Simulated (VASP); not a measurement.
# InP: relaxed cell and band gap, by functional

InP, F-43m (no. 216), 2 atoms in the cell.

| Functional | Volume (Å³/atom) | Change from the starting volume (fraction) | Gap, path and mesh (eV) |
|---|---|---|---|
| LDA | 24.75 | -0.017 | 0.60 |
| LDA (PW92) | 24.74 | -0.017 | 0.60 |
| LDA (VWN5) | 24.67 | -0.020 | 0.59 |
| LDA (Hedin-Lundqvist) | 24.77 | -0.016 | 0.59 |
| LDA (Wigner) | 25.45 | 0.011 | 0.42 |
| Slater exchange only | 26.29 | 0.045 | 0.24 |
| PBE exchange only | 31.02 | 0.232 | 0.00 |
| PBE | 26.44 | 0.050 | 0.44 |
| PBEsol | 25.39 | 0.009 | 0.56 |

Limits: Spin-orbit coupling is left out, and with elements this heavy it changes the gap; row 7: A zero gap at this level doesn't show that the crystal is a metal.

## Input of the first row

INCAR.step1:
```
  ALGO = Normal
  EDIFF = 1E-7
  EDIFFG = -0.005
  ENCUT = 600
  GGA = CA
  GGA_COMPAT = F
  IBRION = 2
  ISIF = 3
  ISMEAR = 0
  LASPH = T
  LCHARG = F
  LREAL = F
  LWAVE = F
  NELM = 150
  NSW = 60
  PREC = Accurate
  SIGMA = 0.02
```

INCAR.step2, as INCAR.step1 but for:
```
- NSW = 60
+ NSW = 40
```

INCAR.step3, as INCAR.step2 but for:
```
- EDIFFG = -0.005
- IBRION = 2
- ISIF = 3
- NSW = 40
+ ISIF = 2
+ NBANDS = 16
```

KPOINTS:
```
k-points
0
Gamma
  6 6 6
```

KPOINTS_OPT:
```
path GXWKGLUWLK,UX
8
line-mode
reciprocal
 0.0000000000  0.0000000000  0.0000000000  G
 0.5000000000  0.0000000000  0.5000000000  X

 0.5000000000  0.0000000000  0.5000000000  X
 0.5000000000  0.2500000000  0.7500000000  W

 0.5000000000  0.2500000000  0.7500000000  W
 0.3750000000  0.3750000000  0.7500000000  K

 0.3750000000  0.3750000000  0.7500000000  K
 0.0000000000  0.0000000000  0.0000000000  G

 0.0000000000  0.0000000000  0.0000000000  G
 0.5000000000  0.5000000000  0.5000000000  L

 0.5000000000  0.5000000000  0.5000000000  L
 0.6250000000  0.2500000000  0.6250000000  U

 0.6250000000  0.2500000000  0.6250000000  U
 0.5000000000  0.2500000000  0.7500000000  W

 0.5000000000  0.2500000000  0.7500000000  W
 0.5000000000  0.5000000000  0.5000000000  L

 0.5000000000  0.5000000000  0.5000000000  L
 0.3750000000  0.3750000000  0.7500000000  K

 0.6250000000  0.2500000000  0.6250000000  U
 0.5000000000  0.0000000000  0.5000000000  X
```

POSCAR.step1:
```
InP
1.0
    0.0000000000      2.9305000000      2.9305000000
    2.9305000000      0.0000000000      2.9305000000
    2.9305000000      2.9305000000      0.0000000000
In P
1 1
Direct
    0.0000000000      0.0000000000      0.0000000000
    0.7500000000      0.7500000000      0.7500000000
```

Commands (each step's output is kept before the next begins):
```
cat potpaw_LDA.64/In_d/POTCAR potpaw_LDA.64/P/POTCAR > POTCAR
cp INCAR.step1 INCAR
cp POSCAR.step1 POSCAR
mpirun -np 1 vasp_std > vasp.out
cp CONTCAR POSCAR
rm WAVECAR CHG
cp INCAR.step2 INCAR
mpirun -np 1 vasp_std > vasp.out
cp CONTCAR POSCAR
rm WAVECAR CHG
cp INCAR.step3 INCAR
mpirun -np 1 vasp_std > vasp.out
```

Changes of the last row against the first:
```
(all steps)
- GGA = CA
+ GGA = PS
- cat potpaw_LDA.64/In_d/POTCAR potpaw_LDA.64/P/POTCAR > POTCAR
+ cat potpaw_PBE.64/In_d/POTCAR potpaw_PBE.64/P/POTCAR > POTCAR
```

VASP 6.6.1 took 94 s on 1 core (Intel Xeon Platinum 8259CL @ 2.50GHz (Skylake/Cascade Lake)), a shared host.
